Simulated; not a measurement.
A series in volume ratio on LaAs

All results are calculated. Plane-wave density functional theory, PAW datasets, Gaussian smearing 0.05 eV: equation of state, the given zero-pressure cell scaled in volume with shape and atoms relaxed.

The cell before it is scaled or strained (space group Fm-3m, No. 225):
```
CELL_PARAMETERS angstrom
0.00000 3.05010 3.05010
3.05010 0.00000 3.05010
3.05010 3.05010 0.00000
ATOMIC_POSITIONS crystal
La 0.50000 0.50000 0.50000
As 0.00000 0.00000 0.00000
```

Settings of every row: functional revPBE; exact exchange fraction 0; fraction rule fixed; exchange screening 0 Å⁻¹; dispersion D3(BJ); spin treatment none; moment partition spheres; spin axis none; wave cutoff 420 eV; k mesh 6x6x6.

Atom hubbard u: 0 on all atoms.

Limits: no spin-orbit coupling, which matters for these elements.

```
row  volume ratio  V (Å³/atom)  pressure (GPa)  energy above given cell (meV per atom)
  1          0.96       27.241            3.18                                   10.89
  2          0.98       27.809               ?                                       ?
  3             1       28.376               0                                       0
  4          1.02       28.944           -1.36                                    2.46
  5          1.04       29.511           -2.59                                    9.51
```

Question: what pressure and energy above given cell should row 2 give?

Worked fit of pressure. Take u = (V_r/V)^(2/3) − 1 with V_r = 28.66 Å³ an atom, which is twice the finite (Eulerian) strain; such expansions in the strain, on which the Birch-Murnaghan equation of state is built, carry the rest volume and the bulk modulus. The shown rows have u = 0.03443, 0.00666, -0.00655, -0.01932. Least squares give pressure = −0.698 + 103.19 × u + 274.1 × u² GPa; a straight line predicts inner rows, each left out in turn, worse (root mean square 0.12 against 0.0041 GPa). All shown rows lie on it to the printed digit. The pressure vanishes at u = 0.0066, or V = 28.38 Å³ an atom, and there the bulk modulus with shape and atoms relaxed is B = −V dP/dV = (2/3)(1 + u) dP/du = 71.7 GPa. The withheld row has u = 0.0203, so the fit gives −0.698 + 103.19 × (0.0203) + 274.1 × (0.0203)² = 1.51 GPa.

The calculation gave 1.51 GPa. The fit meets it to the printed digit.

Worked fit of energy above given cell. Take u = (V_r/V)^(2/3) − 1 with V_r = 28.66 Å³ an atom, which is twice the finite (Eulerian) strain; such expansions in the strain, on which the Birch-Murnaghan equation of state is built, carry the rest volume and the bulk modulus. The shown rows have u = 0.03443, 0.00666, -0.00655, -0.01932. Least squares give energy above given cell = 0.625 − 187.46 × u + 14104.1 × u² meV per atom; a straight line predicts inner rows, each left out in turn, worse (root mean square 6.2 against 0.0049 meV per atom). All shown rows lie on it to the printed digit. Its lowest point lies at u = 0.0066, or V = 28.38 Å³ an atom, and the curvature there gives the bulk modulus with shape and atoms relaxed, B = (4/9)(1 + u)² E″(u)/V = 71.7 GPa. The withheld row has u = 0.0203, so the fit gives 0.625 − 187.46 × (0.0203) + 14104.1 × (0.0203)² = 2.63 meV per atom.

The calculation gave 2.63 meV per atom. The fit meets it to the printed digit.

Run times: 5 of the runs behind this (inputs of 2 atoms) needed 0.42 to 1.5 s of wall time each (median 0.44 s), on 4 threads of Intel Xeon Platinum 8488C (Sapphire Rapids). Launch command: `dft run input.yaml --threads 4 --pin off --max-ram 6144MiB --backend cpu --events-out ev --progress --plain --runs-dir out`. The hosts were shared with other jobs. The program was a development build.
